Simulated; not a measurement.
# Relaxing LiBe3

All numbers below come from DFT PBE, scalar-relativistic, plane waves, PAW. Cutoff 420 eV, Γ-centred k mesh, Gaussian smearing, no spin polarisation in the final step.

LiBe3 was placed on the BiF3 (D0_3) structure type (Fm-3m, No. 225), with Li in place of Bi, Be in place of F, at a guessed volume.

```
CELL_PARAMETERS angstrom
0.00000 2.71063 2.71063
2.71063 0.00000 2.71063
2.71063 2.71063 0.00000
ATOMIC_POSITIONS crystal
Li 0.00000 0.00000 0.00000
Be 0.50000 0.50000 0.50000
Be 0.25000 0.25000 0.25000
Be 0.75000 0.75000 0.75000
```

Cell and atoms relax at zero pressure; the relaxation can't lower the symmetry of the start. After a coarse first stage the cell is made exact in the group found at 0.06 Å.

Energies over the elements count from the elements' standard structures at the same level, with no empirical corrections.

Question: Describe the relaxed structure.

Answer: It keeps Fm-3m (No. 225). The result has the BiF3 (D0_3) structure. Conventional cell: a = 5.225 Å. Li has 8 Be at 2.26 Å and 6 Be at 2.61 Å; Be on Wyckoff site b (1 atom of the primitive cell) is coordinated by 8 Be at 2.26 Å and 6 Li at 2.61 Å; around Be on Wyckoff site c (2 atoms of the primitive cell) lie 4 Be at 2.26 Å, 4 Li at 2.26 Å and 6 Be at 2.61 Å.

```xyz
4
Lattice="0.0000 2.6124 2.6124 2.6124 0.0000 2.6124 2.6124 2.6124 0.0000" Properties=species:S:1:pos:R:3 pbc="T T T"
Li    0.0000    0.0000    0.0000
Be    2.6124    2.6124    2.6124
Be    1.3062    1.3062    1.3062
Be    3.9187    3.9187    3.9187
```

Question: What are its volume, energy, density and gap?

Answer: The volume per atom is 8.91 Å³, the density is 1.58 g/cm³ and the energy over the elements is 0.13 eV/atom. The gap on the 16×16×16 mesh is 0 eV (a metal).

The final run used a 16×16×16 mesh on its 4-atom cell and 0.10 eV smearing. The k mesh leaves about 4 meV/atom of noise in metals. A later test with randomly moved atoms came back to it.

Cost: 5 runs of about 1.7 core-minutes in all, on Intel Xeon 6975P-C (Granite Rapids) (shared hosts).